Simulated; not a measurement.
Level of theory: DFT PBE, scalar-relativistic, plane waves, PAW. Settings: cutoff 420 eV, Γ-centred meshes spaced at most about 0.3 Å⁻¹, and about 0.25 Å⁻¹ or finer for metals (2π included), Gaussian smearing. No spin polarisation.

Temperature and zero-point effects are left out.

Two forms of Rb3Sr2P3 were relaxed alike.

A.

```cif
data_structure
_symmetry_space_group_name_H-M 'P-4m2'
_symmetry_Int_Tables_number 115
_cell_length_a 5.5325
_cell_length_b 5.5325
_cell_length_c 8.8064
_cell_angle_alpha 90.000
_cell_angle_beta 90.000
_cell_angle_gamma 90.000
_cell_volume 269.55
loop_
_atom_site_label
_atom_site_type_symbol
_atom_site_symmetry_multiplicity
_atom_site_Wyckoff_symbol
_atom_site_fract_x
_atom_site_fract_y
_atom_site_fract_z
_atom_site_occupancy
Rb1 Rb 2 g 0.00000 0.50000 0.75639 1
Rb2 Rb 1 b 0.50000 0.50000 0.00000 1
Sr1 Sr 2 g 0.50000 0.00000 0.64225 1
P1 P 1 d 0.00000 0.00000 0.50000 1
P2 P 1 a 0.00000 0.00000 0.00000 1
P3 P 1 c 0.50000 0.50000 0.50000 1
```

B.

```cif
data_structure
_symmetry_space_group_name_H-M 'R3m:H'
_symmetry_Int_Tables_number 160
_cell_length_a 5.1654
_cell_length_b 5.1654
_cell_length_c 37.1773
_cell_angle_alpha 90.000
_cell_angle_beta 90.000
_cell_angle_gamma 120.000
_cell_volume 859.03
loop_
_atom_site_label
_atom_site_type_symbol
_atom_site_symmetry_multiplicity
_atom_site_Wyckoff_symbol
_atom_site_fract_x
_atom_site_fract_y
_atom_site_fract_z
_atom_site_occupancy
Rb1 Rb 3 a 0.00000 0.00000 0.23078 1
Rb2 Rb 3 a 0.66667 0.33333 0.09256 1
Rb3 Rb 3 a 0.33333 0.66667 0.30295 1
Sr1 Sr 3 a 0.00000 0.00000 0.04038 1
Sr2 Sr 3 a 0.33333 0.66667 0.15966 1
P1 P 3 a 0.00000 0.00000 0.12764 1
P2 P 3 a 0.66667 0.33333 0.19369 1
P3 P 3 a 0.33333 0.66667 0.01901 1
```

Question: Which is lower in energy, and by how much?

Answer: B is lower, by 43 meV/atom. A has space group P-4m2 (No. 115), 33.7 Å³/atom and no gap on its mesh; B has space group R3m (No. 160), 35.8 Å³/atom and no gap. Counting P atoms around Rb and Sr (those within 1.25 times the shortest such distance or 1.15 times the sum of covalent radii; a plus sign parts nearer from farther groups; the shortest distance is added where it is long for a bond; a slash parts the counts of unlike sites), A has Rb 4+2 from 3.9 Å/6, Sr 4 and B has Rb 3/3+1/3+4, Sr 4/6. The lower one is the more open, so pressure narrows the difference. Both come from invented guesses. The lowest form computed isn't among them: it has space group Cm (No. 8), 33.4 Å³/atom and lies 181 meV/atom below the best shown.

Cells relaxed within their symmetry can be saddle points. Some candidate types were left out of the draw beforehand, so a known form may be missing.
